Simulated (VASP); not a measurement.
Here is a VASP 6.6.1 calculation.

The input INCAR:

```
PREC = Accurate
ENCUT = 520
EDIFF = 1E-6
ISMEAR = 1
SIGMA = 0.1
LREAL = F
LASPH = T
NELM = 120
ALGO = Fast
ISIF = 2
LWAVE = F
LCHARG = F
LDIPOL = T
IDIPOL = 3
DIPOL = 0.5 0.5 0.523
GGA = PE
IBRION = 2
NSW = 90
EDIFFG = -0.02
KPAR = 4
```

The input KPOINTS:

```
regular mesh
0
Gamma
  10 10 1
```

The input POSCAR:

```
Si16Ni2H
1.0
    3.8668983000      0.0000000000      0.0000000000
   -1.9334491000      3.3488322000      0.0000000000
    0.0000000000      0.0000000000     36.9399364200
Si Ni H
16 2 1
Direct
    0.0000000000      0.0000000000      0.2030322900
    0.6666670000      0.3333330000      0.2244002500
    0.6666670000      0.3333330000      0.2885041200
    0.3333330000      0.6666670000      0.3098720800
    0.3333330000      0.6666670000      0.3739759500
    0.0000000000      0.0000000000      0.3953439000
    0.0000000000      0.0000000000      0.4594450500
    0.6666670000      0.3333330000      0.4808130100
    0.6666670000      0.3333330000      0.5449168800
    0.3333330000      0.6666670000      0.5662848300
    0.3333330000      0.6666670000      0.6303887000
    0.0000000000      0.0000000000      0.6517566600
    0.0000000000      1.0000000000      0.7113128000
    0.3333330000      0.6666670000      0.7534017500
    0.6666670000      0.3333330000      0.7954879600
    1.0000000000      1.0000000000      0.8375741700
    0.6666670000      0.3333330000      0.7323559100
    0.3333330000      0.6666670000      0.8165283300
    0.0000000000      0.0000000000      0.1624258300
```

Potentials or basis: VASP PAW PBE potentials, release 64 (Si, Ni, H).

Command:

```bash
$ cat potpaw_PBE.64/Si/POTCAR potpaw_PBE.64/Ni/POTCAR potpaw_PBE.64/H/POTCAR > POTCAR
$ mpirun -np 4 vasp_std > vasp.out
```

Estimate the band gap on the k mesh.

none (metal or under the smearing width).

Predict the energy gained by relaxing.

12.4 meV/atom.

Step by step:
| step | energy change (eV) | largest force (eV/Å) | pressure (GPa) |
| --- | --- | --- | --- |
| 1 | 0.0000 | 1.8487 | -0.62 |
| 2 | -0.1678 | 0.5614 | -0.62 |
| 3 | -0.1680 | 0.5654 | -0.63 |
| 4 | -0.2072 | 0.3296 | -0.51 |
| 5 | -0.2255 | 0.3310 | -0.36 |
| 6 | -0.2302 | 0.2852 | -0.34 |
| 7 | -0.2314 | 0.1006 | -0.34 |
| 8 | -0.2337 | 0.0749 | -0.32 |
| 9 | -0.2340 | 0.0789 | -0.30 |
| 10 | -0.2352 | 0.0383 | -0.29 |
| 11 | -0.2354 | 0.0448 | -0.27 |
| 12 | -0.2358 | 0.0267 | -0.27 |
| 13 | -0.2358 | 0.0251 | -0.25 |
| 14 | -0.2360 | 0.0234 | -0.26 |
| 15 | -0.2360 | 0.0330 | -0.27 |
| 16 | -0.2361 | 0.0196 | -0.26 |

Spin polarisation is off, so any magnetic state and its effect on volume and gap are missing.

Timing: the PBE relaxation behind this (19 atoms in its input) needed 29 min (wall time) on 4 MPI ranks of Intel Xeon Platinum 8488C (Sapphire Rapids). The host was shared, so the time is rough.
